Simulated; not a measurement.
## What a trial cell of Ga3B2As relaxes into

These are results of an electronic-structure code, DFT PBE, scalar-relativistic, plane waves, PAW, not measurements. Cutoff 420 eV, Gaussian smearing, Γ-centred meshes. Cell and atoms relax first on a coarse mesh, the cell is then made exact in the group found at 0.06 to 0.08 Å, and last on a converged mesh; the steps can't lower the symmetry of their start. No spin polarisation.

A trial structure of Ga3B2As was built thus: random cell by space group and Wyckoff sites (C2/m, No. 12). Its size is a rough estimate.

```
Ga B As
1.0
     2.89035   -4.20966    0.00000
     2.89035    4.20966    0.00000
    -2.43416    0.00000    4.35755
Ga B As
3 2 1
Cartesian
  0.2281 2.1048 2.1788
  0.2281 -2.1048 2.1788
  2.8903 0.0000 0.0000
  2.3183 0.0000 2.5628
  1.0282 0.0000 1.7947
  0.0000 0.0000 0.0000
```

Formation energies are uncorrected and refer to the elements' standard structures at the same level.

Problem. Which structure results?

Solution. The symmetry stays C2/m (No. 12). The volume per atom shrinks by 2.8 %, from 17.7 to 17.2 Å³. The shortest distance goes from 1.50 Å (B–B) to 1.69 Å (B–B). The end is written in a standard setting, so origin, axes and order of atoms can differ from the start's. Conventional cell: a = 5.768 Å, b = 7.884 Å, c = 5.243 Å, β = 120.2°. Ga on a site of symmetry -1 has 2 B at 2.08 Å, 4 Ga at 2.88–3.01 Å, 2 B at 3.01 Å and 2 As at 3.01 Å; around Ga on a site of symmetry 2/m lie 2 B at 2.10 Å and 2 As at 2.88 Å; B is surrounded by 1 B at 1.69 Å, 3 Ga at 2.08–2.10 Å, 1 As at 2.60 Å, 2 Ga at 3.01 Å and 1 As at 3.14 Å; around As lie 2 B at 2.60 Å, 6 Ga at 2.88–3.01 Å and 2 B at 3.14 Å.

Space group C2/m (No. 12). a = 5.768 Å, b = 7.884 Å, c = 5.243 Å, α = 90.00°, β = 120.20°, γ = 90.00°
```json
{"atom": "Ga", "site": "4f", "symmetry": "-1", "x": "0.2500", "y": "0.2500", "z": "0.5000"}
{"atom": "Ga", "site": "2b", "symmetry": "2/m", "x": "0.5000", "y": "0.0000", "z": "0.0000"}
{"atom": "B", "site": "4i", "symmetry": "m", "x": "0.6188", "y": "0.0000", "z": "0.4504"}
{"atom": "As", "site": "2a", "symmetry": "2/m", "x": "0.0000", "y": "0.0000", "z": "0.0000"}
```

Problem. How does it come out in energy, and is it a metal?

Solution. The formation energy is +0.48 eV/atom and the gap on the 8×8×8 mesh of the 6-atom cell is 0 eV (a metal).

A positive value: parting into the elements would lower its energy.

The last run used Gaussian smearing of 0.10 eV. The reference form of As is held partly by dispersion forces, which this level lacks. Symmetry constrained the relaxation, so the result can be a saddle point. Another cell of the same search, in P3m1, lies 224 meV/atom lower, so this cell isn't the stable form at this level.

Time and hardware: 3 of the runs behind this (PBE cell relaxation; inputs of 6 atoms) took 55 s to 5.4 min of wall time each, on one thread of Intel Xeon Platinum 8259CL (Skylake/Cascade Lake). Launch command: `dft run input.yaml --threads 1 --pin off --max-ram 2560MiB --backend cpu --events-out ev --progress --plain --runs-dir out`. The hosts were shared, so the times are rough. The program was a development build.
